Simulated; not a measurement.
Level of theory: DFT PBE, scalar-relativistic, plane waves, PAW. Settings: cutoff 420 eV, Γ-centred meshes spaced at most about 0.3 Å⁻¹, and about 0.25 Å⁻¹ or finer for metals (2π included), Gaussian smearing. No spin polarisation.

All energies are static (0 K, no zero-point motion).

Task: Order these relaxed structures of AlIn₂Sb₃ by energy, lowest first, with the energy over the lowest of them.
A.

```
Al In Sb
1.0
     3.31243    1.91243    4.42855
    -3.31243    1.91243    4.42855
     0.00000   -3.82486    4.42855
Al In Sb
1 2 3
Cartesian
  0.0000 0.0000 0.0000
  0.0000 0.0000 8.2725
  0.0000 0.0000 5.0131
  -1.6562 0.9562 2.2143
  1.6562 0.9562 2.2143
  0.0000 -1.9124 2.2143
```

B.

```
Al In Sb
1.0
     4.56212    0.00000    0.00000
     0.00000    4.56212    0.00000
     0.00000    0.00000   10.27825
Al In Sb
1 2 3
Cartesian
  2.2811 2.2811 5.9157
  0.0000 0.0000 3.7510
  2.2811 2.2811 9.9724
  2.2811 0.0000 7.5575
  0.0000 2.2811 7.5575
  2.2811 2.2811 3.2844
```

Result: A (0 meV/atom), B (56 meV/atom). Forms: A R-3m; B P4mm. Counting Sb atoms around Al and In (those within 1.25 times the shortest such distance or 1.15 times the sum of covalent radii, 1.27 where that leaves under three; the shortest distance is added where it exceeds 1.18 times the sum of covalent radii; a slash parts the counts of unlike sites): A has Al 6, In 9 from 3.4 Å; B has Al 5, In 4/5 from 3.3 Å. Both come from invented guesses. The lowest form computed isn't among them: it has Al and In ordered on zinc blende sites, space group I-4m2 (No. 119), 34.2 Å³/atom and lies 269 meV/atom below the best shown. Even the lowest of the cells shown lies +0.14 eV/atom against the elements.

These runs have no spin–orbit coupling, which can matter for Sb. Cells relaxed within their symmetry can be saddle points. Some types were kept out of the candidates beforehand, so the set may lack a known form.
